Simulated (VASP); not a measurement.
Write the native input for VASP 6.6.1 that does the following.

| Property | Result |
| --- | --- |
| Task | relaxation of cell and atoms |
| Functional | PBE |
| Potentials or basis | VASP PAW PBE potentials, release 64 (Ta_pv, Be) |
| Cutoff | 600 eV |
| k mesh | 11 × 11 × 11 |
| Occupations | methfessel-paxton, width 0.1 eV |
| Spin | no spin polarisation |
| Further INCAR settings | ALGO = Fast; EDIFF = 1e-06; IBRION = 2; EDIFFG = -0.02; NSW = 40; ISIF = 3 |

The structure of TaBe lies in POSCAR:

```
TaBe
1.0
    0.0000000000      2.1670045700      2.1670045700
    2.1670045700      0.0000000000      2.1670045700
    2.1670045700      2.1670045700      0.0000000000
Ta Be
1 1
Direct
    0.5000000000      0.5000000000      0.5000000000
    0.0000000000      0.0000000000      0.0000000000
```

The cell was built by a generator and needn't be a form met in nature.

One way to write it, as run:

INCAR

```
SYSTEM = TaBe
PREC     = Accurate       ! precision mode
ENCUT    = 600            ! plane-wave cutoff, eV
EDIFF    = 1E-6           ! SCF threshold, eV
ISMEAR   = 1              ! smearing method
SIGMA    = 0.1            ! smearing width, eV
LREAL    = .FALSE.        ! projectors in reciprocal space
LASPH    = .TRUE.         ! aspherical terms in the spheres
NELM     = 60             ! most SCF steps
ALGO     = Fast           ! electronic algorithm
ISIF     = 3              ! what is computed and relaxed
LWAVE    = .FALSE.        ! write WAVECAR
LCHARG   = .FALSE.        ! write CHGCAR
GGA      = PE             ! functional
IBRION   = 2              ! ionic algorithm
NSW      = 40             ! ionic steps
EDIFFG   = -0.02          ! ionic threshold
```

KPOINTS

```
Automatic mesh
0
G
  11 11 11
  0 0 0
```

Potentials or basis: VASP PAW PBE potentials, release 64 (Ta_pv, Be).

The run is started by

```console
$ cat potpaw_PBE.64/Ta_pv/POTCAR potpaw_PBE.64/Be/POTCAR > POTCAR
$ mpirun -np 1 vasp_std > vasp.out
```

Results of the run:

```yaml
Relaxed_volume: 13.86 Å³/atom
Relaxed_cell: a = 3.397 Å, b = 3.397 Å, c = 3.397 Å, α = 60.00°, β = 60.00°, γ = 60.00°
Space_group_after_relaxing_to_0.05_Å: Fm-3m (No. 225)
Energy_gained_by_relaxing: 819.9 meV/atom
Ionic_steps: 5
Pressure_after_relaxing: 0.0 GPa
Band_gap_on_the_k_mesh: none (metal or under the smearing width)
```

Caveat: the volume moved by over 15 % at a fixed basis, so the end points are rough.

It took 28 s on 1 thread of Intel(R) Xeon(R) 6975P-C (Granite Rapids) (shared host), peak memory 0.15 GiB.
